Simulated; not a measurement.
## Ga₅N: competing structures

All numbers below come from DFT PBE, scalar-relativistic, plane waves, PAW. Settings: cutoff 420 eV, Γ-centred meshes spaced at most about 0.3 Å⁻¹, and about 0.25 Å⁻¹ or finer for metals (2π included), Gaussian smearing. Spin is collinear in cells that carry moments; the others ran without spin or lost their moments.

Energies over the elements count from the elements' standard structures at the same level (N₂ as a molecule), with no fitted energy shifts.

These are static total energies at zero pressure. The comparison covers the computed candidates alone. The magnetic state reached may not be the lowest.

Invented guesses were relaxed alike, and ends that match in structure, energy and magnetic state were merged. ΔE counts from the first row. Coordination counts Ga atoms around N (those within 1.25 times the shortest such distance or 1.15 times the sum of covalent radii, 1.27 where that leaves under three; a plus sign parts nearer from farther groups; the shortest distance is added where it exceeds 1.18 times the sum of covalent radii). The ends were matched against large subsets of the Crystallography Open Database and the Materials Project, so a missing match doesn't prove that a structure is unreported.

```csv
#,reached from,type and space group,atoms,Å³/atom,coordination,ΔE (meV/atom),gap on mesh (eV),moments,in databases
1,LiMg5 type (P-6m2),P-6m2 (No. 187),6,16.5,N 6,0,0.00,none,no match
2,MgPd5 type (P-62m),P-62m (No. 189),6,17.2,N 6,52,0.00,none,no match
3,random cell,F-43m (No. 216),6,23.6,N 4,180,0.00,none,no match
4,HoCu5 type (F-43m),F-43m (No. 216),6,18.6,N 16 from 3.2 Å,673,0.00,"parallel, 1.6 μB",no match
5,EuAu5 type (P6/mmm),P6/mmm (No. 191),6,19.6,N 6+12 from 2.9 Å,711,0.00,"parallel, 1.5 μB",no match
```

The lowest: Space group P-6m2 (No. 187), hexagonal, a = 3.050 Å, c = 12.262 Å. Around Ga on a site of symmetry 3m lie 3 N at 2.19 Å, 1 Ga at 2.61 Å and 9 Ga at 2.96–3.05 Å; around Ga on a second site of symmetry 3m lie 12 Ga at 2.96–3.05 Å; around Ga on a site of symmetry -6m2 lie 12 Ga at 3.02–3.05 Å; N has 6 Ga at 2.19 Å. Its energy over the elements is +0.17 eV/atom. The separate elements lie lower, so it is unstable against them. An observed structure of this formula, if there is one, may be missing.

```
Ga N
1.0
     3.04959    0.00000    0.00000
    -1.52480    2.64102    0.00000
     0.00000    0.00000   12.26175
Ga N
5 1
Direct
  0.00000 0.00000 0.89370
  0.66667 0.33333 0.69964
  0.00000 0.00000 0.50000
  0.66667 0.33333 0.30036
  0.00000 0.00000 0.10630
  0.66667 0.33333 0.00000
```

The second: Space group P-62m (No. 189), hexagonal, a = 6.502 Å, c = 2.822 Å. Ga on a site of symmetry m2m is surrounded by 2 N at 2.19 Å and 8 Ga at 2.82–2.90 Å; around Ga on a site of symmetry -6 lie 8 Ga at 2.82–2.83 Å; around N lie 6 Ga at 2.19 Å and 2 N at 2.82 Å. Counting Ga atoms around N, the first and the second both have N 6. Cells relaxed within their symmetry can be saddle points.

```cif
data_structure
_symmetry_space_group_name_H-M 'P 1'
_symmetry_Int_Tables_number 1
_cell_length_a 6.5018
_cell_length_b 6.5018
_cell_length_c 2.8220
_cell_angle_alpha 90.000
_cell_angle_beta 90.000
_cell_angle_gamma 120.000
_cell_volume 103.31
loop_
_atom_site_label
_atom_site_type_symbol
_atom_site_fract_x
_atom_site_fract_y
_atom_site_fract_z
_atom_site_occupancy
Ga1 Ga 0.74242 0.74242 0.00000 1
Ga2 Ga 0.33333 0.66667 0.50000 1
Ga3 Ga 0.00000 0.25758 0.00000 1
Ga4 Ga 0.25758 0.00000 0.00000 1
Ga5 Ga 0.66667 0.33333 0.50000 1
N1 N 0.00000 0.00000 0.50000 1
```

Some candidate types were left out of the draw beforehand, so a known form may be missing.
